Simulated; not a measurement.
**Notes on Al2ZnSe4**

```
Se Al Zn
1.0
     0.00000    5.58922    0.00000
     5.58922    0.00000    0.00000
     2.79461    2.79461   -5.19340
Se Al Zn
4 2 1
Direct
  0.40500 0.40500 0.73000
  0.59500 0.13500 0.27000
  0.86500 0.86500 0.73000
  0.13500 0.59500 0.27000
  0.75000 0.25000 0.50000
  0.50000 0.50000 0.00000
  0.00000 0.00000 0.00000
```

The numbers come from plane-wave PAW DFT: PBE, no spin polarisation, 420 eV, 5×5×5 Γ-centred k points, fermi-dirac occupations (width 0.1 eV). Nothing was relaxed.

Question: Which orbitals make up the band edges?

Answer: Within 0.7 eV of the edges, the states project mainly on Se p (92 %) below the gap and on Zn s (40 %), Se p (20 %) and Al p (13 %) above it.

Question: Is the cell too large or too small?

Answer: The pressure is 6.9 GPa (compression positive), so with the atoms held at these fractions the cell would first expand; the forces are large, so a full relaxation may end otherwise.

Question: Is there a gap, and of what kind?

Answer: The gap is 2.37 eV, direct at the points sampled.

Question: Where is the largest force?

Answer: The largest is on Se1 (and as large on other atoms): 1.54 eV/Å, components (-0.31, -1.51, 0.03). It makes 132° with the line to a nearest neighbour, Al6 at 2.30 Å.

Origin: a known structure type with other elements, at an estimated volume, so it need not be a known compound. Caveats: atoms or cell far from equilibrium.

The run behind this (7 atoms in its input) took 2.1 min (wall time) on one thread (processor not recorded). The program was a development build.
